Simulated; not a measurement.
input.yaml

```yaml
crystal:
  lattice:
    - [2.6898813453, 0.0, 0.0]
    - [0.0, 2.6898813453, 0.0]
    - [0.0, 0.0, 2.6898813453]
  atoms:
    - { symbol: Ti, position: [0.0, 0.0, 0.0], spin: 1.234 }
hamiltonian:
  xc: r2scan
  pseudopotentials:
    kind: paw
    paw:
      Ti: "pseudopotentials/Ti.paw"
basis:
  ecutwfc: 500
  fft_grid_basis: typed
kpoints:
  mp_grid: { grid: [19, 19, 19], shift: [0, 0, 0] }
magnetization:
  spin_polarized: true
scf:
  occupations: { method: fermi_dirac, width: 0.05 }
output:
  write_density: true
  write_potential: true
  elf: true
  volumetric_format: npy
```

Output

```
Engine: dft, x86_64-unknown-linux-gnu
Pseudopotentials: kind: paw
Pseudopotential: Ti, paw, valence charge 12, recommended cutoff 500 eV (meta_gga) 
Functional definition: r2SCAN
  parameter k0 = 0.174
  parameter k1 = 0.065
  parameter a1 = 4.9479
  exchange = r2scan_x(k0 = k0, k1 = k1, a1 = a1)
  correlation = r2scan_c
Crystal: 1 atoms, lattice volume = 19.463 Å³
Basis set: ecut = 500 eV, 485 PW (Γ), exchange–correlation on 80×80×80 points (64 copies of the dense FFT grid, shifted against one another)
Bands: 11, of which v1, the nominal top of the filled ones, is band 6 counted from 1 (5 counted from 0)
Symmetry: 48 space group operations
Space group: Pm-3m (ITA 221), of the structure as read, at distance tolerance 2.7e-5 Å
Magnetic group: BNS 221.92 (UNI 1594), of the structure as read, at distance tolerance 2.7e-5 Å
k-points: 220 of 6859
Non-local potential: Ti, projectors of the file, l = 0: 3, l = 1: 2, l = 2: 3, l = 3: 1
PAW form: soft (Blöchl's): semilocal exchange-correlation on the pseudo side does not see the compensation charge
PAW frozen core: Ti, regenerated for the run's functional (the file was generated under x = pbe(κ = 0.804, μ = 0.2195149727645171), c = pbe(β = 0.06672455060314922))
PAW one-centre angular grid: Ti, 590 points (default); XC on 160 Gauss nodes
Initial density: superposition of atomic densities (chi_scale 0.1, normalization cell)
Starting moments: Σ|m| = 1.234 μB on 1 of 1 site
Initial wavefunctions: pseudopotential atomic-orbital guess
Functional: x = r2scan, c = r2scan; τ floored in thin density (d = 2e-4 eV/Å³)
iter 1 solved again at ethr=2.94e-3 eV; its pass at ethr=3.10e-3 eV (dr2=3.53e-1 eV) is discarded
SCF iter   1: F=—  HF=-2503.422986 eV  |F-HF|=—  |Δ(HF+E_count)|=         —  Δρ=4.09e-2 (↑4.09e-2 ↓1.13e-2)  dr2=4.47e-1  dr2_τ=3.94e-3  dr2_m=5.92e-2  M=1.240 μB ∫|m|=1.241 μB  β_m=1.00  ethr=2.94e-3  ⟨swp⟩=2.0  Hψ=34340  notcnv=0
Mixer restart at iter 1: flushing history
SCF iter   2: F=—  HF=-2503.449162 eV  |F-HF|=—  |Δ(HF+E_count)|=   2.62e-2  Δρ=1.65e-2 (↑1.40e-2 ↓1.65e-2)  dr2=1.12e-1  dr2_τ=1.40e-3  dr2_m=1.50e-2  M=1.381 μB ∫|m|=1.389 μB  β_m=1.00  ethr=2.94e-3  ⟨swp⟩=3.0  Hψ=9073  notcnv=0  κ⁻¹=1.0e0(r=1)
SCF iter   3: F=—  HF=-2503.510827 eV  |F-HF|=—  |Δ(HF+E_count)|=         —  Δρ=1.07e-2 (↑1.07e-2 ↓9.06e-3)  dr2=8.90e-3  dr2_τ=9.32e-4  dr2_m=1.18e-2  M=1.599 μB ∫|m|=1.613 μB  β_m=1.00  ethr=9.36e-4  ⟨swp⟩=3.0  Hψ=11392  notcnv=0  defer=15
Mixer restart at iter 3: flushing history
SCF iter   4: F=—  HF=-2503.544020 eV  |F-HF|=—  |Δ(HF+E_count)|=   3.32e-2  Δρ=5.61e-3 (↑5.61e-3 ↓3.72e-3)  dr2=4.15e-3  dr2_τ=1.67e-4  dr2_m=7.13e-4  M=1.637 μB ∫|m|=1.652 μB  β_m=1.00  ethr=7.41e-5  ⟨swp⟩=2.1  Hψ=8014  notcnv=0  defer=16  κ⁻¹=1.0e0(r=1)
SCF iter   5: F=—  HF=-2503.572878 eV  |F-HF|=—  |Δ(HF+E_count)|=   2.89e-2  Δρ=3.16e-3 (↑3.16e-3 ↓2.81e-3)  dr2=2.35e-3  dr2_τ=5.60e-5  dr2_m=1.09e-5  M=1.651 μB ∫|m|=1.666 μB  β_m=1.00  ethr=3.46e-5  ⟨swp⟩=2.3  Hψ=8293  notcnv=0  defer=16  κ⁻¹=2.6e-2(r=2)
SCF iter   6: F=—  HF=-2503.601776 eV  |F-HF|=—  |Δ(HF+E_count)|=   2.89e-2  Δρ=8.89e-4 (↑7.26e-4 ↓8.89e-4)  dr2=2.31e-4  dr2_τ=4.44e-6  dr2_m=7.59e-6  M=1.652 μB ∫|m|=1.666 μB  β_m=1.00  ethr=1.96e-5  ⟨swp⟩=2.0  Hψ=9690  notcnv=0  defer=16  κ⁻¹=3.0e-3(r=3)
SCF iter   7: F=—  HF=-2503.602753 eV  |F-HF|=—  |Δ(HF+E_count)|=   9.76e-4  Δρ=4.32e-4 (↑4.32e-4 ↓4.11e-4)  dr2=4.68e-5  dr2_τ=1.51e-6  dr2_m=1.66e-6  M=1.648 μB ∫|m|=1.661 μB  β_m=1.00  ethr=1.93e-6  ⟨swp⟩=2.1  Hψ=6779  notcnv=0  defer=16  κ⁻¹=8.7e-4(r=4)
SCF iter   8: F=—  HF=-2503.603034 eV  |F-HF|=—  |Δ(HF+E_count)|=   2.81e-4  Δρ=1.16e-4 (↑8.84e-5 ↓1.16e-4)  dr2=1.23e-6  dr2_τ=1.17e-7  dr2_m=1.23e-6  M=1.648 μB ∫|m|=1.661 μB  β_m=1.00  ethr=3.90e-7  ⟨swp⟩=2.0  Hψ=7483  notcnv=0  defer=16  κ⁻¹=7.0e-5(r=5)
SCF iter   9: F=—  HF=-2503.603042 eV  |F-HF|=—  |Δ(HF+E_count)|=   7.99e-6  Δρ=3.39e-5 (↑2.69e-5 ↓3.39e-5)  dr2=2.72e-7  dr2_τ=8.98e-9  dr2_m=2.76e-8  M=1.649 μB ∫|m|=1.662 μB  β_m=1.00  ethr=1.02e-8  ⟨swp⟩=2.0  Hψ=7634  notcnv=0  defer=16  κ⁻¹=2.0e-5(r=6)
SCF iter  10: F=—  HF=-2503.603042 eV  |F-HF|=—  |Δ(HF+E_count)|=   5.08e-7  Δρ=1.37e-5 (↑1.37e-5 ↓9.62e-6)  dr2=4.85e-8  dr2_τ=1.51e-9  dr2_m=8.02e-9  M=1.649 μB ∫|m|=1.663 μB  β_m=1.00  ethr=2.27e-9  ⟨swp⟩=2.0  Hψ=7604  notcnv=0  defer=16  κ⁻¹=1.3e-6(r=7)
SCF iter  11: F=—  HF=-2503.603042 eV  |F-HF|=—  |Δ(HF+E_count)|=   1.79e-7  Δρ=4.46e-6 (↑4.46e-6 ↓4.13e-6)  dr2=5.79e-9  dr2_τ=1.43e-10  dr2_m=1.17e-9  M=1.649 μB ∫|m|=1.663 μB  β_m=1.00  ethr=4.04e-10  ⟨swp⟩=2.1  Hψ=7132  notcnv=0  defer=16  κ⁻¹=5.7e-7(r=8)
SCF iter  12: F=-2503.603043 eV  HF=-2503.603043 eV  |F-HF|=4.19e-9  |Δ(HF+E_count)|=   7.95e-8  Δρ=1.98e-6 (↑1.23e-6 ↓1.98e-6)  dr2=9.66e-10  dr2_τ=2.26e-11  dr2_m=2.73e-10  M=1.649 μB ∫|m|=1.662 μB  ethr=4.82e-11  ⟨swp⟩=1.2  Hψ=14505  notcnv=0
SCF 1 converged in 12 iterations: F = -2503.603043 eV  dr2 = 9.66e-10
the search or the solves at the SCF's close seem to have found levels that the self-consistency loop had missed (the run counts 1). By its estimate they hold under 1e-12 electrons; where the run keeps them, the occupations were computed again with them
this state was not tested for a lower state beside it, because the mixer in use, unlike msr1, does not test its closes by its own steps (another_mixer; see scf.mixing.algorithm and scf.lower_state_search)
SCF converged after 12 iterations
Magnetization: 1.6493 μB (6.8246 up, 5.1754 down)
Absolute magnetization: 1.6625 μB (∫|ρ↑−ρ↓|, with the PAW one-centre terms)
Spin contamination: 0.0050 ħ² per cell (⟨S²⟩ above its minimum at these occupations)
Per-site moments (μB) at R_I (Å): [(1.2714051387604142, 1.10957605493625)]
Free energy (F): -2503.603043 eV
Harris-Foulkes:  -2503.603043 eV  (|F-HF|=4.19e-9)
Internal energy: -2503.596978 eV  (E = F + TS)
E sigma→0 (E₀):  -2503.600010 eV
Entropy (-TS):   -0.006065 eV (-6.065 meV/atom)
Fermi energy:    11.922526 eV
--- Per-component energies (eV) ---
  E_band       = -189.753307
  E_kinetic    = 273.336904
  E_local      = -917.178987  (includes V_loc(G=0)·N_el)
  E_nonlocal   = 10.110567
  E_hartree    = 374.916520
  E_xc         = -92.542813
  E_vxc        = -132.626309  (∫ρ·V_xc dr)
  E_paw        = -1058.391996  (= ΣΔE_a)
  E_vpaw       = -182.643185  (= ΣTr[D̂ρ^β])
  E_aug_tail   = 0.000101  (compensation charges beyond the density's cutoff)
  E_vtau       = 9.415792  (kinetic-family band-sum trace: ∫τ·v_τ [+ j·A + Jᵃ·Aᵃ] dr)
  E_ewald      = -1093.593815
  E_core_change = -0.253457  (= ΣΔE_core)
  E_smearing   = -0.006065  (= −TS)
  E_closure    = 0.000000  (closes the sum)
  Σ components = -2503.603043   (vs F -2503.603043, Δ=0.00e0)
--- Band table (eV; the first three rows and the last of 440) ---
  k-point 0 ↑: bands = ["-48.0918", "-22.8897", "-22.8897", "-22.8897", "5.1071", "9.0180", "9.0180", "15.0994", "15.0994", "15.0994", "27.0380"]
  k-point 1 ↑: bands = ["-48.0888", "-22.9125", "-22.8878", "-22.8878", "5.1791", "9.0347", "9.0708", "15.0406", "15.0406", "15.1036", "26.3588"]
  k-point 2 ↑: bands = ["-48.0801", "-22.9782", "-22.8827", "-22.8827", "5.3905", "9.0834", "9.2253", "14.8747", "14.8747", "15.1156", "24.9800"]
  k-point 219 ↓: bands = ["-46.3575", "-21.9528", "-21.9519", "-21.9519", "11.0175", "11.0750", "11.0750", "17.7027", "17.7027", "20.5617", "23.8563"]
```

Run time: a run of the calculation behind this took 14 s on 2 threads of Intel Xeon Platinum 8259CL (Skylake/Cascade Lake), with a peak memory of 0.46 GiB. Launch command: `dft run input.yaml --threads 2 --pin off --max-ram 6144MiB --backend cpu --events-out ev --progress --plain --runs-dir out`. The host was shared, and the program was a development build.
